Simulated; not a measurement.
Method: DFT PBE, scalar-relativistic, plane waves, PAW. Settings: cutoff 420 eV, Γ-centred meshes spaced at most about 0.3 Å⁻¹, and about 0.25 Å⁻¹ or finer for metals (2π included), Gaussian smearing. No spin polarisation.

Temperature and zero-point effects are left out.

Compare these two cells of Mg3CdSe4, each relaxed at this level.

A.

```
CELL_PARAMETERS angstrom
1.96914 1.13688 12.87287
-1.96914 1.13688 12.87287
0.00000 -2.27376 12.87287
ATOMIC_POSITIONS crystal
Mg 0.24853 0.24853 0.24853
Mg 0.50000 0.50000 0.50000
Mg 0.75147 0.75147 0.75147
Cd 0.00000 0.00000 0.00000
Se 0.62243 0.62243 0.62243
Se 0.87424 0.87424 0.87424
Se 0.12576 0.12576 0.12576
Se 0.37756 0.37756 0.37756
```

B.

```
CELL_PARAMETERS angstrom
5.58050 0.00000 0.00000
0.00000 5.58050 0.00000
0.00000 0.00000 5.58050
ATOMIC_POSITIONS crystal
Mg 0.50000 0.00000 0.00000
Mg 0.00000 0.00000 0.50000
Mg 0.00000 0.50000 0.00000
Cd 0.50000 0.50000 0.50000
Se 0.00000 0.50000 0.50000
Se 0.50000 0.50000 0.00000
Se 0.00000 0.00000 0.00000
Se 0.50000 0.00000 0.50000
```

Task: Which arrangement of the elements on these sites is preferred, and by what margin?

Result: They are level within the accuracy (5 meV/atom apart, with A the lower in these runs). The two share one framework of sites and differ in which element sits where. A has Mg and Cd ordered on rock salt sites, space group R-3m (No. 166), 21.6 Å³/atom and a gap of 1.00 eV on its mesh; B has Mg and Cd ordered on rock salt sites, space group Pm-3m (No. 221), 21.7 Å³/atom and no gap. Counting Se atoms around Cd and Mg (those within 1.25 times the shortest such distance or 1.15 times the sum of covalent radii, 1.27 where that leaves under three), A and B both have Mg 6, Cd 6. Both come from invented guesses. Shaken at random and relaxed again, A came back. The lowest form computed isn't among them: it has Mg and Cd ordered on wurtzite sites, space group Pmn2_1 (No. 31), 27.6 Å³/atom and lies 60 meV/atom below the best shown. Checks on B: no imaginary mode at Γ (other wave vectors untested).

The k mesh leaves some 4 meV/atom of noise in the energy of each metallic cell. Kohn–Sham gaps at this level usually fall short of measured ones. The zero gap of Pm-3m may come from the functional, which often closes small gaps. Cells without such a test can be saddle points.
